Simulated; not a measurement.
**P, dhcp: geometry optimisation**

The calculation used DFT, PBEsol, plane waves (420 eV) with PAW, scalar-relativistic. The PAW files were generated under PBE, with cores re-solved for the functional.

k-point mesh 13×13×4, Fermi-Dirac smearing 0.1 eV, no spin polarisation. Cell and atoms relax.

Starting structure:

```xyz
4
Lattice="2.7819 0.0000 0.0000 -1.3909 2.4092 0.0000 0.0000 0.0000 9.0855" Properties=species:S:1:pos:R:3 pbc="T T T"
P     0.0000    0.0000    0.0000
P     0.0000    0.0000    4.5428
P     0.0000    1.6061    2.2714
P     1.3909    0.8031    6.8142
```

Problem. The pressure at the start is -7.4 GPa. By how much does the volume change?

Solution. From 15.22 to 14.09 Å³ per atom, -7.4 %. The final cell has a = 2.606 Å, c = 9.581 Å (c/a = 3.676).

Problem. How much energy does the relaxation gain?

Solution. 51.4 meV per atom.

Path of the relaxation (the plane waves are chosen anew near the end, which can shift the energy a little):

```
step  E − E(final) (meV/atom)  V (Å³/atom)  P (GPa)  max force (eV/Å)
   0                    51.35       15.223    -7.43             0.000
   1                    18.61       13.996    -0.04             0.000
   2                    14.84       13.910     0.55             0.000
   3                     1.34       13.851     1.54             0.000
   4                     0.46       14.141    -0.16             0.000
   5                     0.08       14.091    -0.10             0.000
   6                     0.05       14.085     0.00             0.000
   7                     0.00       14.085     0.01             0.000
   8                     0.00       14.089     0.00             0.000
   9                     0.00       14.089     0.00             0.000
```

The PBEsol relaxation behind this (4 atoms in its input) needed 32 s (wall time) on 2 threads of Arm Neoverse N1. The host was shared, so the time is rough. The program was a development build.
